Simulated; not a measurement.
## WO3 — ¹⁷O NMR of the central transition

Cell: a structure deposited in the COD, ions relaxed with PBE at fixed cell.

Space group P4/nmm:1 (No. 129); a = 5.5580, c = 3.7450 Å.

```
site  Wyckoff  site symmetry       x       y       z
   W       2c            4mm  0.5000  0.0000  0.9935
  O3       2c            4mm  0.5000  0.0000  0.4989
  O5       4d          ..2/m  0.2500  0.7500  0.0000
```

One atom of each set is listed.

All values are calculated (DFT, r2SCAN, plane waves and PAW, scalar-relativistic, 500 eV cutoff, Γ-centred 6×6×8 k-points, Fermi–Dirac smearing 0.02 eV), not measured.

¹⁷O has I = 5/2 and Q = -25.58 mb (Pyykkö 2018); at 18.8 T its Larmor frequency is ν₀ = 108.6 MHz. Only the quadrupole interaction is simulated: positions count from each site's isotropic chemical shift, and J coupling is left out, as are shift anisotropy and dipolar coupling, which fast spinning averages.

**Question.** Give C_Q, η, the quadrupolar product P_Q = |C_Q|(1 + η²/3)^½, the second-order isotropic shift and the breadth of the pattern (fast magic-angle spinning) for each O site.

**Answer.** 

```csv
site,first shell,C_Q (MHz),η,P_Q (MHz),δ_QIS (ppm),breadth (kHz)
O3,"2 W at 1.85–1.89 Å, angle 180°",-1.35,0.00,1.35,-0.926,0.215
O5,"2 W at 1.97 Å, angle 180°",-3.14,0.23,3.17,-5.11,1.26
```

δ_QIS = −(ν_Q²/30ν₀²)[I(I+1) − 3/4](1 + η²/3) × 10⁶ ppm with ν_Q = 3|C_Q|/[2I(2I−1)]; it falls as 1/B₀² in ppm, and the breadth as 1/B₀ in kHz.

An axis of threefold or higher order runs through O3, so V_zz lies along it and η is zero. At O5 V_zz points along the line of its two bonds (within 2°).

At this cell the r2SCAN pressure is -11 GPa (principal stresses up to 20 GPa in size), so it isn't the equilibrium cell of r2SCAN. The entry's cell may itself be off. Without spin–orbit coupling the gradients at and beside W can be off by some per cent, at some sites by more. The database positions were far from equilibrium, so the relaxed structure may not be the compound's real one.

The run behind this (8 atoms in its input) took 21 s (wall time) on one thread of Intel Xeon 6975P-C (Granite Rapids), with a peak memory of 0.8 GiB. The command was `dft run input.yaml --threads 1 --pin off --max-ram 3072MiB --backend cpu --events-out ev --progress --plain --runs-dir out`. The host was shared, and the program was a development build.
